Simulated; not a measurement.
Computed with an electronic-structure code, DFT PBE, scalar-relativistic, plane waves, PAW. Settings: cutoff 420 eV, Γ-centred meshes spaced at most about 0.3 Å⁻¹, and about 0.25 Å⁻¹ or finer for metals (2π included), Gaussian smearing. Spin is collinear in cells that carry moments; the others ran without spin or lost their moments.

These are static total energies at zero pressure.

Compare these two cells of CsWS3, each relaxed at this level.

A. (no moments)

Space group Pm-3m (No. 221). a = 4.834 Å, b = 4.834 Å, c = 4.834 Å, α = 90.00°, β = 90.00°, γ = 90.00°
```csv
atom,site,symmetry,x,y,z
Cs,1b,m-3m,0.5000,0.5000,0.5000
W,1a,m-3m,0.0000,0.0000,0.0000
S,3d,4/mm.m,0.5000,0.0000,0.0000
```

B. (parallel moments up to 0.3 μB)

Space group P6_3/mmc (No. 194). a = 7.487 Å, b = 7.487 Å, c = 5.837 Å, α = 90.00°, β = 90.00°, γ = 120.00°
```tsv
atom	site	symmetry	x	y	z
Cs	2d	-6m2	0.3333	0.6667	0.7500
S	6h	mm2	0.8510	0.7020	0.7500
W	2a	-3m.	0.0000	0.0000	0.0000
```

Question: Which would you expect to be lower, and how large is the difference?

Answer: B is lower, by 230 meV/atom. A has the cubic perovskite type, space group Pm-3m (No. 221), 22.6 Å³/atom and no gap on its mesh; B has the hexagonal perovskite (2H) type, space group P6_3/mmc (No. 194), 28.3 Å³/atom and no gap. Their magnetic states differ too, which can make part of the margin. The lower one is the more open, so pressure narrows the difference. In A, Cs is surrounded by 12 S at 3.42 Å and 8 W at 4.19 Å; W is surrounded by 6 S at 2.42 Å and 8 Cs at 4.19 Å; around S lie 2 W at 2.42 Å, 4 Cs at 3.42 Å and 8 S at 3.42 Å. In B, Cs is surrounded by 12 S at 3.75–3.77 Å; S is surrounded by 2 W at 2.42 Å, 6 S at 3.35–3.50 Å and 4 Cs at 3.75–3.77 Å; W is surrounded by 6 S at 2.42 Å and 2 W at 2.92 Å. Both come from invented guesses.

Spin–orbit coupling, which can matter for W, is left out. In Pm-3m an odd number of electrons in the primitive cell allows no gap without spin; a larger cell or a magnetic state could open one. A magnetic state wasn't ruled out in cells without spin, among them Pm-3m. The magnetic state reached may not be the lowest. Cells relaxed within their symmetry can be saddle points. Some candidate types were left out of the draw beforehand, so a known form may be missing.
